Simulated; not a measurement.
Computed with DFT PBE, scalar-relativistic, plane waves, PAW. Settings: cutoff 420 eV, Γ-centred meshes spaced at most about 0.3 Å⁻¹, and about 0.25 Å⁻¹ or finer for metals (2π included), Gaussian smearing. No spin polarisation.

Temperature and zero-point effects are left out.

Question: Which of these relaxed structures of CdTeSe3 is the lowest in energy?
A.

```cif
data_structure
_symmetry_space_group_name_H-M 'Pm-3m'
_symmetry_Int_Tables_number 221
_cell_length_a 5.3626
_cell_length_b 5.3626
_cell_length_c 5.3626
_cell_angle_alpha 90.000
_cell_angle_beta 90.000
_cell_angle_gamma 90.000
_cell_volume 154.21
loop_
_atom_site_label
_atom_site_type_symbol
_atom_site_symmetry_multiplicity
_atom_site_Wyckoff_symbol
_atom_site_fract_x
_atom_site_fract_y
_atom_site_fract_z
_atom_site_occupancy
Cd1 Cd 1 a 0.00000 0.00000 0.00000 1
Te1 Te 1 b 0.50000 0.50000 0.50000 1
Se1 Se 3 c 0.00000 0.50000 0.50000 1
```

B.

```cif
data_structure
_symmetry_space_group_name_H-M 'P4/mmm'
_symmetry_Int_Tables_number 123
_cell_length_a 5.3330
_cell_length_b 5.3330
_cell_length_c 5.6126
_cell_angle_alpha 90.000
_cell_angle_beta 90.000
_cell_angle_gamma 90.000
_cell_volume 159.62
loop_
_atom_site_label
_atom_site_type_symbol
_atom_site_symmetry_multiplicity
_atom_site_Wyckoff_symbol
_atom_site_fract_x
_atom_site_fract_y
_atom_site_fract_z
_atom_site_occupancy
Cd1 Cd 1 b 0.00000 0.00000 0.50000 1
Te1 Te 1 a 0.00000 0.00000 0.00000 1
Se1 Se 2 f 0.00000 0.50000 0.00000 1
Se2 Se 1 d 0.50000 0.50000 0.50000 1
```

C.

```cif
data_structure
_symmetry_space_group_name_H-M 'R32:H'
_symmetry_Int_Tables_number 155
_cell_length_a 7.0403
_cell_length_b 7.0403
_cell_length_c 10.6661
_cell_angle_alpha 90.000
_cell_angle_beta 90.000
_cell_angle_gamma 120.000
_cell_volume 457.85
loop_
_atom_site_label
_atom_site_type_symbol
_atom_site_symmetry_multiplicity
_atom_site_Wyckoff_symbol
_atom_site_fract_x
_atom_site_fract_y
_atom_site_fract_z
_atom_site_occupancy
Cd1 Cd 3 a 0.00000 0.00000 0.00000 1
Te1 Te 3 b 0.33333 0.66667 0.16667 1
Se1 Se 9 d 0.29187 0.33333 0.33333 1
```

D.

```cif
data_structure
_symmetry_space_group_name_H-M 'Pm-3m'
_symmetry_Int_Tables_number 221
_cell_length_a 5.1793
_cell_length_b 5.1793
_cell_length_c 5.1793
_cell_angle_alpha 90.000
_cell_angle_beta 90.000
_cell_angle_gamma 90.000
_cell_volume 138.94
loop_
_atom_site_label
_atom_site_type_symbol
_atom_site_symmetry_multiplicity
_atom_site_Wyckoff_symbol
_atom_site_fract_x
_atom_site_fract_y
_atom_site_fract_z
_atom_site_occupancy
Cd1 Cd 1 a 0.00000 0.00000 0.00000 1
Te1 Te 1 b 0.50000 0.50000 0.50000 1
Se1 Se 3 d 0.50000 0.00000 0.00000 1
```

Answer: C. The next of these, A, lies 0.34 eV/atom higher. Forms: C R32; A cubic perovskite type, Pm-3m; D cubic perovskite type, Pm-3m; B P4/mmm. All come from invented guesses. The lowest form computed isn't among them: it has space group P4mm (No. 99), 36.9 Å³/atom and lies 37 meV/atom below the best shown. Even the lowest of the cells shown lies +0.06 eV/atom against the elements.

These runs have no spin–orbit coupling, which can matter for Te. Cells relaxed within their symmetry can be saddle points. Some structure types and database cells were kept out of the candidates from the start, so a known form may be missing.
